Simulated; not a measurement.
Hf, fcc: geometry optimisation

Theory: DFT, PBEsol, plane waves (420 eV) with PAW, scalar-relativistic. (PAW data from PBE, frozen cores regenerated.)

k-point mesh 12×12×12, Fermi-Dirac smearing 0.1 eV, no spin polarisation. Cell and atoms relax.

Starting structure:

```
Hf
1.0
     0.00000    2.23672    2.23672
     2.23672    0.00000    2.23672
     2.23672    2.23672    0.00000
Hf
1
Direct
  0.00000 0.00000 0.00000
```

Problem. What cell does the relaxation end in?

Solution. Fm-3m with a = 4.419 Å; 21.58 Å³ per atom against 22.38 at the start (-3.6 %).

Problem. How much energy does the relaxation gain?

Solution. 9.4 meV per atom.

Run time: the PBEsol relaxation behind this took 3.9 s (wall time) on 2 threads of Arm Neoverse V2. The host was shared with other jobs. The program was a development build.
